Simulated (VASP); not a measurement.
# Ni (P6/mmm) in VASP: a series of runs

The runs below take Ni through single point, with revPBE.

Everything below comes from runs of VASP 6.6.1. Logs are shortened: lines on timing, memory, paths and dates and some standing lists are left out, and cuts for length are marked.

**1. The structure**

Symmetry: P6/mmm, No. 191, hexagonal system. The conventional cell has a = 4.021 Å, b = 4.021 Å, c = 2.420 Å, α = 90.00°, β = 90.00°, γ = 120.00°. Ni (site symmetry 6/mmm) is surrounded by 14 Ni at 2.42 to 2.62 Å. Around Ni (site symmetry -6m2) lie 11 Ni at 2.32 to 2.62 Å.

This isn't the form of Ni at room conditions, which is fcc.

**2. Single point, revPBE**

Contents of INCAR:

```
  PREC = Accurate
  ENCUT = 520
  EDIFF = 1E-7
  ISMEAR = -1
  SIGMA = 0.1
  LREAL = F
  LASPH = T
  NELM = 80
  ALGO = Fast
  ISIF = 2
  LWAVE = F
  LCHARG = T
  GGA = RE
  LELF = T
  LVHAR = T
  NBANDS = 22
```

Contents of KPOINTS:

```
Automatic mesh
0
Gamma
  12 12 17
```

Contents of POSCAR:

```
Ni
1.0
    4.0211115337      0.0000000000      0.0000000000
   -2.0105557668      3.4823847396      0.0000000000
    0.0000000000      0.0000000000      2.4201954129
Ni
3
Direct
    0.0000000000      1.0000000000      0.0000000000
    0.3333333333      0.6666666667      0.5000000000
    0.6666666667      0.3333333333      0.5000000000
```

Potentials or basis: VASP PAW PBE potentials, release 64 (Ni).

Run with:

```
$ cat potpaw_PBE.64/Ni/POTCAR > POTCAR
$ mpirun -np 1 vasp_std > vasp.out
```

OUTCAR:

```text
PREC = Accurate
   ENCUT = 520
   EDIFF = 1E-7
   ISMEAR = -1
   LREAL = F
   LASPH = T
   NELM = 80
   ISIF = 2
   GGA = RE

 ion  position               nearest neighbor table
   1  0.000  0.000  0.000-   2 2.62   3 2.62   2 2.62   3 2.62   2 2.62   2 2.62   3 2.62   3 2.62
                             3 2.62   3 2.62   2 2.62   2 2.62
   2  0.333  0.667  0.500-   3 2.32   3 2.32   3 2.32   1 2.62   1 2.62   1 2.62   1 2.62   1 2.62
                             1 2.62
   3  0.667  0.333  0.500-   2 2.32   2 2.32   2 2.32   1 2.62   1 2.62   1 2.62   1 2.62   1 2.62
                             1 2.62

  LATTYP: Found a hexagonal cell.
 ALAT       =     4.0211115337
 C/A-ratio  =     0.6018722417

  Lattice vectors:

 A1 = (   4.0211115337,   0.0000000000,   0.0000000000)
 A2 = (  -2.0105557668,   3.4823847396,   0.0000000000)
 A3 = (   0.0000000000,   0.0000000000,   2.4201954129)

Analysis of symmetry for initial positions (statically):
=====================================================================
 Subroutine PRICEL returns:
 Original cell was already a primitive cell.

 Routine SETGRP: Setting up the symmetry group for a
 hexagonal supercell.

 Subroutine GETGRP returns: Found 24 space group operations
 (whereof 24 operations were pure point group operations)
 out of a pool of 24 trial point group operations.

The static configuration has the point symmetry D_6h.

Analysis of symmetry for dynamics (positions and initial velocities):
=====================================================================
 Subroutine PRICEL returns:
 Original cell was already a primitive cell.

 Routine SETGRP: Setting up the symmetry group for a
 hexagonal supercell.

 Subroutine GETGRP returns: Found 24 space group operations
 (whereof 24 operations were pure point group operations)
 out of a pool of 24 trial point group operations.

The dynamic configuration has the point symmetry D_6h.

 Subroutine INISYM returns: Found 24 space group operations
 (whereof 24 operations are pure point group operations),
 and found     1 'primitive' translations

----------------------------------------------------------------------------------------

                                     Primitive cell

  volume of cell :      33.8901

  direct lattice vectors                    reciprocal lattice vectors
[... 87 lines left out ...]
   ENCUT  =  520.0 eV  38.22 Ry    6.18 a.u.   7.48  7.48  4.50*2*pi/ulx,y,z
   NELM   =     80;   NELMIN=  2; NELMDL= -5     # of ELM steps
   EDIFF  = 0.1E-06   stopping-criterion for ELM
   LREAL  =      F    real-space projection
   EDIFFG = 0.1E-05   stopping-criterion for IOM
   NSW    =      0    number of steps for IOM
   IBRION =     -1    ionic relax: 0-MD 1-quasi-New 2-CG
   NFREE  =      0    steps in history (QN), initial steepest desc. (CG)
   ISIF   =      2    stress and relaxation
   ISYM   =      2    0-nonsym 1-usesym 2-fastsym
   POTIM  = 0.5000    time-step for ionic-motion
   TEBEG  =    0.0;   TEEND  =   0.0 temperature during run
   PSTRESS=    0.0 pullay stress
   NELECT =      30.0000    total number of electrons
   NUPDOWN=      -1.0000    fix difference up-down
   EMIN   =  10.00;   EMAX   =-10.00  energy-range for DOS
   EFERMI =   0.00;   METHOD = LEGACY
   ISMEAR =    -1;   SIGMA  =   0.10  broadening in eV -4-tet -1-fermi 0-gaus
   EFERMI_NEDOS =   21; number of points for ismear=-14 and -15
   IALGO  =     68    algorithm
   IMIX   =      4    mixing-type and parameters
     AMIX     =   0.40;   BMIX     =  1.00
     AMIX_MAG =   1.60;   BMIX_MAG =  1.00
  volume/ion in A,a.u.               =      11.30        76.23
  Fermi-wavevector in a.u.,A,eV,Ry     =   1.571897  2.970455 33.618103  2.470861
  Thomas-Fermi vector in A             =   2.673412
   LORBIT       =      0    0 simple, 1 ext, 2 COOP (PROOUT), +10 PAW based schemes
   GGA     = RE    functional components
   LHFCALC =     F    Hartree Fock is set to
   AEXX    =    0.0000 exact exchange contribution
   IVDW    =     0    specifies the selected vdW correction
   LEPSILON=     F    determine dielectric tensor
   LRPA    =     F    only Hartree local field effects (RPA)
 non-spin polarized calculation
 RMM-DIIS sequential band-by-band and
  energy-cutoff  :      520.00
  volume of cell :       33.89
 maximum number of plane-waves:       933
 NGX is ok and might be reduce to    30
   NGX = 15   NGY = 15   NGZ =  9

 number of electron      29.9999982 magnetization

 Free energy of the ion-electron system (eV)
  ---------------------------------------------------
  ext. energy  EPLUGINS =         0.00000000
  ---------------------------------------------------
  free energy    TOTEN  =       -14.84541170 eV

  energy without entropy =      -14.58115133  energy(sigma->0) =      -14.71328152

 E-fermi :   8.8114     XC(G=0): -12.9326

 val. band max:        8.8112274419   @ k =   0.3333   0.3333   0.4118
 cond. band min:       8.8129693340   @ k =   0.4167   0.0833   0.0588
 fundamental gap:      0.0017418921
 Fermi energy:         8.8114064035

 k-point     1 :       0.0000    0.0000    0.0000
  band No.  band energies     occupation
      1       0.2100      2.00000
      2       5.1587      2.00000
      3       6.2200      2.00000
      4       6.2200      2.00000
      5       6.2425      2.00000
      6       6.2425      2.00000
[... 589 lines left out ...]
     21      21.3877      0.00000
     22      24.4709      0.00000

 [... further k-points ...]

------------------------ aborting loop because EDIFF is reached ----------------------------------------

  FORCE on cell =-STRESS in cart. coord.  units (eV):
  Direction    XX          YY          ZZ          XY          YZ          ZX
  --------------------------------------------------------------------------------------
  -------------------------------------------------------------------------------------
  Total        0.0396962      0.0396962     -0.0001327      0.0000000     -0.0000000     -0.0000000
  in kB        1.8766606      1.8766606     -0.0062729      0.0000000     -0.0000000     -0.0000000
  external PRESSURE =       1.2490161 kB  Pullay stress =       0.0000000 kB

 VOLUME and BASIS-vectors are now :
 -----------------------------------------------------------------------------
  energy-cutoff  :      520.00
  volume of cell :       33.89
      direct lattice vectors                 reciprocal lattice vectors
     4.021111534  0.000000000  0.000000000     0.248687457  0.143579770  0.000000000
    -2.010555767  3.482384740  0.000000000     0.000000000  0.287159540  0.000000000
     0.000000000  0.000000000  2.420195413     0.000000000  0.000000000  0.413189776

 POSITION                                       TOTAL-FORCE (eV/Angst)
 -----------------------------------------------------------------------------------
      0.00000      0.00000      0.00000        -0.000000      0.000000      0.000000
     -0.00000      2.32159      1.21010        -0.000000      0.000000     -0.000000
      2.01056      1.16079      1.21010         0.000000     -0.000000      0.000000
 -----------------------------------------------------------------------------------
    total drift:                               -0.000000      0.000000      0.000000

  FREE ENERGIE OF THE ION-ELECTRON SYSTEM (eV)
  ---------------------------------------------------
  free  energy   TOTEN  =       -14.8454117007 eV

  energy  without entropy=      -14.5811513322  energy(sigma->0) =      -14.71328152
```

OSZICAR:

```text
N       E                     dE             d eps       ncg     rms          rms(c)
DAV:   1     0.169848363707E+03    0.16985E+03   -0.13748E+04  7812   0.193E+03
DAV:   2    -0.101394385990E+02   -0.17999E+03   -0.17062E+03  7548   0.317E+02
DAV:   3    -0.175266760083E+02   -0.73872E+01   -0.70713E+01  8202   0.899E+01
DAV:   4    -0.176231098796E+02   -0.96434E-01   -0.96379E-01  9680   0.928E+00
DAV:   5    -0.176257015255E+02   -0.25916E-02   -0.25916E-02  8722   0.134E+00    0.157E+01
RMM:   6    -0.159878076506E+02    0.16379E+01   -0.19925E+01  8212   0.560E+01    0.123E+01
RMM:   7    -0.172234834375E+02   -0.12357E+01   -0.37804E+00  7803   0.242E+01    0.212E+01
RMM:   8    -0.149068184727E+02    0.23167E+01   -0.91975E-01  7996   0.120E+01    0.310E+00
RMM:   9    -0.148498750175E+02    0.56943E-01   -0.43929E-02  8726   0.232E+00    0.921E-01
RMM:  10    -0.148462154282E+02    0.36596E-02   -0.87043E-03  8973   0.103E+00    0.410E-01
RMM:  11    -0.148453363371E+02    0.87909E-03   -0.21660E-03  9125   0.434E-01    0.101E-01
RMM:  12    -0.148453972071E+02   -0.60870E-04   -0.51664E-04  9694   0.198E-01    0.406E-02
RMM:  13    -0.148454068380E+02   -0.96310E-05   -0.13970E-04 10256   0.871E-02    0.139E-02
RMM:  14    -0.148454107494E+02   -0.39114E-05   -0.30743E-05  9562   0.428E-02    0.609E-03
RMM:  15    -0.148454114195E+02   -0.67014E-06   -0.65024E-06 10941   0.173E-02    0.250E-03
RMM:  16    -0.148454116011E+02   -0.18160E-06   -0.57006E-07  6661   0.525E-03    0.115E-03
RMM:  17    -0.148454117007E+02   -0.99581E-07   -0.91758E-08  4575   0.252E-03
   1 F= -.14845412E+02 E0= -.14713282E+02  d E =-.264260E+00
```

stdout:

```text
POSCAR found type information on POSCAR Ni
 POSCAR found :  1 types and       3 ions
 scaLAPACK will be used
 -----------------------------------------------------------------------------
|                                                                             |
|                                                                             |
|     You enforced a specific xc type in the INCAR file but a different       |
|     I HOPE YOU KNOW WHAT YOU ARE DOING!                                     |
|                                                                             |
 -----------------------------------------------------------------------------

 LDA part: xc-table for (Slater+PW92), standard interpolation
 POSCAR, INCAR and KPOINTS ok, starting setup
 FFT: planning ... GRIDC
 FFT: planning ... GRID_SOFT
 FFT: planning ... GRID
 WAVECAR not read
 entering main loop
WARNING in EDDRMM: call to ZHEGV failed, returncode =   8  4     22
 num prob RMM:  17    -0.148454117007E+02   -0.99581E-07   -0.91758E-08  4575   0.252E-03
```

It took 2.3 min on 1 thread of Intel Xeon Platinum 8559C (Emerald Rapids), shared host; peak memory 0.21 GiB.

Results:

* Free energy: -14.8454 eV
* Pressure: 0.1 GPa
* Band gap on the k mesh: none (metal or under the smearing width)

Caveat: the PAW data sets were made with another functional, which shifts forces and pressure a little; the run has no spin polarisation. Spin polarisation is off, so any magnetic state and its effect on volume and gap are missing.

**3. Single point, revPBE**

This run uses another cell than the first one, of 12.65 Å³/atom, 1.120 times its volume.

Contents of INCAR:

```
SYSTEM = Ni
PREC = Accurate ; ENCUT = 520
EDIFF = 1E-7 ; ISMEAR = -1
SIGMA = 0.1 ; LREAL = .False.
LASPH = .True. ; NELM = 100
ALGO = Fast ; ISIF = 2
LWAVE = .False. ; LCHARG = .False.
GGA = RE ; NBANDS = 22
```

Contents of KPOINTS:

```
regular mesh
0
Gamma
  12 12 17
  0 0 0
```

Contents of POSCAR:

```
Ni
1.0
    4.1759195843      0.0000000000      0.0000000000
   -2.0879597921      3.6164524442      0.0000000000
    0.0000000000      0.0000000000      2.5133700813
Ni
3
Direct
    0.0000000000      1.0000000000      0.0000000000
    0.3333333333      0.6666666667      0.5000000000
    0.6666666667      0.3333333333      0.5000000000
```

Potentials or basis: VASP PAW PBE potentials, release 64 (Ni).

Run with:

```
$ cat potpaw_PBE.64/Ni/POTCAR > POTCAR
$ mpirun -np 1 vasp_std > vasp.out
```

Run time: 2 min. Hardware: 1 thread of Intel Xeon Platinum 8559C (Emerald Rapids), shared host; peak memory 0.22 GiB.

Results (log left out):

```yaml
Free_energy: -14.6348 eV
Pressure: -14.9 GPa
Band_gap_on_the_k_mesh: none (metal or under the smearing width)
```

Stress tensor (GPa, compression positive):
```
-15.06   0.00   0.00
  0.00 -15.06   0.00
  0.00   0.00 -14.59
```

Levels at points of the mesh, in eV from the Fermi level:
| k point | band 13 | band 14 | band 15 | band 16 | band 17 | band 18 | band 19 | band 20 |
| --- | --- | --- | --- | --- | --- | --- | --- | --- |
| (0.00, 0.00, 0.00) | -0.80 | -0.80 | 0.03 | 0.03 | 5.70 | 5.70 | 5.70 | 5.70 |
| (0.50, 0.00, 0.00) | -0.21 | -0.20 | -0.18 | -0.11 | 0.06 | 0.42 | 5.53 | 14.37 |

Caveat: the PAW data sets were made with another functional, which shifts forces and pressure a little; the run has no spin polarisation. Spin polarisation is off, so any magnetic state and its effect on volume and gap are missing.

**4. Single point, revPBE**

This run uses another cell than the first one, of 12.20 Å³/atom, 1.080 times its volume.

Contents of INCAR:

```
SYSTEM = Ni
PREC = Accurate
ENCUT = 520
EDIFF = 1E-6
ISMEAR = -1
SIGMA = 0.1
LREAL = .FALSE.
LASPH = .TRUE.
NELM = 100
ALGO = Fast
ISIF = 2
LWAVE = .FALSE.
LCHARG = .FALSE.
GGA = RE
NBANDS = 22
```

Contents of KPOINTS:

```
regular mesh
0
G
  12 12 17
  0 0 0
```

Contents of POSCAR:

```
Ni
1.0
    4.1256024009      0.0000000000      0.0000000000
   -2.0628012004      3.5728764851      0.0000000000
    0.0000000000      0.0000000000      2.4830855654
Ni
3
Direct
    0.0000000000      1.0000000000      0.0000000000
    0.3333333333      0.6666666667      0.5000000000
    0.6666666667      0.3333333333      0.5000000000
```

Run with:

```
$ cat potpaw_PBE.64/Ni/POTCAR > POTCAR
$ mpirun -np 1 vasp_std > vasp.out
```

Run time: 85 s. Hardware: 1 thread of Intel Xeon Platinum 8559C (Emerald Rapids), shared host; peak memory 0.22 GiB.

The run converged. Its results:

* Free energy: -14.7454 eV
* Pressure: -11.0 GPa
* Band gap on the k mesh: none (metal or under the smearing width)

Stress tensor (GPa, compression positive):
```
-11.06   0.00   0.00
  0.00 -11.06   0.00
  0.00   0.00 -10.78
```

Levels at points of the mesh, in eV from the Fermi level:
```tsv
k point	band 13	band 14	band 15	band 16	band 17	band 18	band 19	band 20
(0.00, 0.00, 0.00)	-0.84	-0.84	0.04	0.04	5.84	5.84	5.84	5.84
(0.50, 0.00, 0.00)	-0.22	-0.20	-0.18	-0.11	0.07	0.36	5.76	14.69
```

Caveat: the PAW data sets were made with another functional, which shifts forces and pressure a little; the run has no spin polarisation. Spin polarisation is off, so any magnetic state and its effect on volume and gap are missing.

**5. The runs side by side**

| cell | further INCAR settings | gap on the mesh (eV) | pressure (GPa) |
| --- | --- | --- | --- |
| P6/mmm, 11.3 Å³/atom | ALGO = Fast; EDIFF = 1e-07; NBANDS = 22 | none | 0.1 |
| P6/mmm, 12.65 Å³/atom | ALGO = Fast; EDIFF = 1e-07; NBANDS = 22 | none | -14.9 |
| P6/mmm, 12.2 Å³/atom | ALGO = Fast; EDIFF = 1e-06; NBANDS = 22 | none | -11.0 |

Alike in all rows: task single point; level revPBE; potentials or basis VASP PAW PBE potentials, release 64 (Ni); no spin polarisation; k mesh 12 × 12 × 17; cutoff (eV) 520; smearing fermi-dirac 0.1 eV.

Every run on the cell as given and a fine mesh finds a metal.

Caveats: the PAW data sets were made with another functional, which shifts forces and pressure a little; the run has no spin polarisation.

Total energies depend on the potentials used, so only differences within one code and one set of settings carry meaning.
